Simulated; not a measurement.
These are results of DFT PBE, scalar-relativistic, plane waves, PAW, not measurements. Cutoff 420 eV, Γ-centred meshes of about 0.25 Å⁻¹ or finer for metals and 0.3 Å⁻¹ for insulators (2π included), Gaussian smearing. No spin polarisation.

These are static total energies at zero pressure.

Two relaxed structures of Mg₂GeN₂:

A. Space group C2/c (No. 15), monoclinic, a = 9.055 Å, b = 5.150 Å, c = 5.619 Å, β = 100.4°. Mg is surrounded by 4 N at 2.10–2.27 Å, 2 Mg at 2.82 Å and 2 Ge at 2.84–3.00 Å; Ge is surrounded by 2 N at 1.93 Å, 2 N at 2.41 Å and 4 Mg at 2.84–3.00 Å; N is surrounded by 1 Ge at 1.93 Å, 4 Mg at 2.10–2.27 Å and 1 Ge at 2.41 Å.

B. Space group Immm (No. 71), orthorhombic, a = 3.008 Å, b = 4.314 Å, c = 9.167 Å. Mg is surrounded by 4 N at 2.16–2.21 Å; Ge is surrounded by 4 N at 2.06 Å; around N lie 2 Ge at 2.06 Å and 4 Mg at 2.16–2.21 Å.

Task: Which would you expect to be lower, and how large is the difference?

Result: A is lower, by 39 meV/atom. A has space group C2/c (No. 15), 12.9 Å³/atom and a gap of 0.88 eV on its mesh; B has space group Immm (No. 71), 11.9 Å³/atom and a gap of 0.17 eV. Counting N atoms around Ge and Mg (those within 1.25 times the shortest such distance or 1.15 times the sum of covalent radii; a plus sign parts nearer from farther groups), A has Mg 4, Ge 2+2 and B has Mg 4, Ge 4. The lower one is the more open, so pressure narrows the difference. Both come from trial cells of a structure search, whose lowest cell (R3m, 13.7 Å³/atom) lies 263 meV/atom below the lower of the two.

Kohn–Sham gaps at this level usually fall short of measured ones. Small gaps are read on the mesh alone, and bands can cross between its points. Cells relaxed within their symmetry can be saddle points. Some candidate types were left out of the draw beforehand, so a known form may be missing.

Charge balance makes germanium divalent in Mg₂GeN₂, with a filled 4s shell, and this probably decides the order. In B, the cell volume and space group leave room for only two Ge atoms, which must sit on inversion centres. There the 4s states cannot mix with Ge 4p to form a directed lone pair, and four equal Ge–N bonds of 2.06 Å result. A instead has two short bonds at 1.93 Å and two weak contacts at 2.41 Å, as expected when a lone pair pushes part of the shell away. The looser packing and wider gap of A fit this picture, though Mg–N bonding and packing also differ and may contribute to the 39 meV/atom.

The preference is only relative: with R3m a further 263 meV/atom down, neither structure is a candidate ground state. R3m is polar and so allows an off-centre Ge(II), but its bonding isn't given. Nor does the comparison show whether any of these forms would resist decomposition into competing nitrides and elements.

Cost: 3 of the runs behind this (PBE cell relaxation; inputs of 5 to 10 atoms) took 2.2 to 3.7 min of wall time each, on one thread of Arm Neoverse V2. Launch command: `dft run input.yaml --threads 1 --pin off --max-ram 2560MiB --backend cpu --events-out ev --progress --plain --runs-dir out`. The hosts were shared, so the times are rough. The program was a development build.
